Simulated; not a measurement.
# Core-level photoemission in Na3RhN6O12

Cell: a COD entry, its atoms then relaxed with PBE in this cell; a hole's nearest image is 6.7 Å away.

```cif
data_Na3RhN6O12
_symmetry_space_group_name_H-M 'R-3m:H'
_symmetry_Int_Tables_number 166
_cell_length_a 7.9601
_cell_length_b 7.9601
_cell_length_c 14.8191
_cell_angle_alpha 90.000
_cell_angle_beta 90.000
_cell_angle_gamma 120.000
loop_
_atom_site_label
_atom_site_type_symbol
_atom_site_symmetry_multiplicity
_atom_site_Wyckoff_symbol
_atom_site_fract_x
_atom_site_fract_y
_atom_site_fract_z
Na1 Na 3 b 0.0000 0.0000 0.5000
Na2 Na 6 c 0.0000 0.0000 0.2663
Rh4 Rh 3 a 0.0000 0.0000 0.0000
N5 N 18 h 0.7928 0.5857 0.4104
O11 O 18 h 0.7914 0.5828 0.4938
O17 O 18 h 0.8725 0.7449 0.3708
```

One atom of each set is listed; the run and its k-mesh use a cell of 22 atoms with edges of 6.75, 6.75, 6.75 Å.

Method: Kohn–Sham DFT, PBE, plane waves and PAW, scalar-relativistic, 420 eV cutoff, Γ-centred 3×3×3 k-points, fixed occupations.

Each value is a total-energy difference between the cell with one core hole and the ground state (ΔSCF), counted from the top of the valence band. The cell with the hole is spin-polarised, as the shell with the hole is left with one unpaired spin. The periodic images are corrected with the calculated ε∞ = 2.93, 2.93, 3.37.

Ground-state potentials at the Na nuclei, against atom 1:

| atom | first shell | ΔV (V) |
| --- | --- | --- |
| 2 | 6 O at 2.33–2.34 Å | -0.07 |
| 1 | 12 O at 2.60–2.88 Å | 0.00 |

(1) The potential gives the initial-state shift. What are the full Na 1s shifts against atom 1, with the screening of the hole?

The program doubts some values: the cell is too small to check the potential alignment. Shifts between sites are good to a few tenths of an eV; absolute PBE values can be off by an eV or more, and the 3d and 4f lines of heavy atoms by several eV. Multiplets, satellites and widths aren't calculated.

Answers

(1) atom 2: 0.26 eV (final-state part 0.33 eV).

Cost: the run behind this (22 atoms in its input) took 9.2 min (wall time) on one thread of Arm Neoverse V1. Launch command: `dft run input.yaml --threads 1 --pin off --max-ram 3072MiB --backend cpu --events-out ev --progress --plain --runs-dir out`. The host was shared with other jobs. The program was a development build.
